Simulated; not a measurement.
As2O3: the change of energy above lowest point and pressure with volume per atom

Results calculated with a development build, not measured. Equation of state of a cubic crystal from periodic Kohn-Sham density functional theory without spin; pressure corrected for the finite basis.

Cell of the first row (space group Pn-3m, No. 224):
```
cell vectors (Å)
   4.9700     0.0000     0.0000
   0.0000     4.9700     0.0000
   0.0000     0.0000     4.9700
atoms (fractions of the cell vectors)
As  0.25000  0.25000  0.25000
As  0.75000  0.75000  0.25000
As  0.75000  0.25000  0.75000
As  0.25000  0.75000  0.75000
O   0.50000  0.00000  0.00000
O   0.00000  0.50000  0.00000
O   0.00000  0.00000  0.50000
O   0.50000  0.50000  0.00000
O   0.50000  0.00000  0.50000
O   0.00000  0.50000  0.50000
```

Settings of every row: formula As2O3; structure type cubic X2O3; functional PBE; spin treatment none; k mesh 22x22x22; occupation method fermi-dirac; occupation width 0.061225619 eV; wave cutoff 420 eV; datasets soft-1 PAW; density cutoff ratio 4.

Limits: a cubic model structure, not a phase known at ambient conditions.

```csv
row,volume per atom (Å³),energy above lowest point (meV/atom),pressure (GPa)
1,12.277,20.14,8.744
2,12.538,8.57,5.504
3,12.799,2.02,2.578
4,13.06,0,-0.062
5,13.321,2.07,-2.445
6,13.582,?,?
7,13.844,16.94,-6.533
```

Question: what energy above lowest point and pressure should row 6 give?

Worked fit of energy above lowest point. Take u = (V_r/V)^(2/3) − 1 with V_r = 12.93 Å³ an atom, which is twice the finite (Eulerian) strain; such expansions in the strain, on which the Birch-Murnaghan equation of state is built, carry the rest volume and the bulk modulus. The shown rows have u = 0.03515, 0.02074, 0.00681, -0.00665, -0.01967, -0.04451. Least squares give energy above lowest point = 0.469 + 148.01 × u + 11678.9 × u² + 890 × u³ meV/atom; a parabola predicts inner rows, each left out in turn, worse (root mean square 0.018 against 0.0015 meV/atom). All shown rows lie on it to the printed digit. Its lowest point lies at u = -0.0063, or V = 13.05 Å³ an atom, and the curvature there gives the bulk modulus at fixed shape and fractions, B = (4/9)(1 + u)² E″(u)/V = 126 GPa. The withheld row has u = -0.03226, so the fit gives 0.469 + 148.01 × (-0.03226) + 11678.9 × (-0.03226)² + 890 × (-0.03226)³ = 7.82 meV/atom.

The calculation gave 7.84 meV/atom. The fit lies 0.02 meV/atom (0.099 % of the column's range) below it; its largest miss of a shown row is 0.00 meV/atom.

Worked fit of pressure. Take u = (V_r/V)^(2/3) − 1 with V_r = 12.93 Å³ an atom, which is twice the finite (Eulerian) strain; such expansions in the strain, on which the Birch-Murnaghan equation of state is built, carry the rest volume and the bulk modulus. The shown rows have u = 0.03515, 0.02074, 0.00681, -0.00665, -0.01967, -0.04451. Least squares give pressure = 1.2192 + 196.066 × u + 503.31 × u² + 255 × u³ GPa; a parabola predicts inner rows, each left out in turn, worse (root mean square 0.005 against 0.00085 GPa). All shown rows lie on it to the printed digit. The pressure vanishes at u = -0.0063, or V = 13.05 Å³ an atom, and there the bulk modulus at fixed shape and fractions is B = −V dP/dV = (2/3)(1 + u) dP/du = 126 GPa. The withheld row has u = -0.03226, so the fit gives 1.2192 + 196.066 × (-0.03226) + 503.31 × (-0.03226)² + 255 × (-0.03226)³ = -4.591 GPa.

The calculation gave -4.594 GPa. The fit lies 0.003 GPa (0.02 % of the column's range) above it; its largest miss of a shown row is 0.000 GPa.
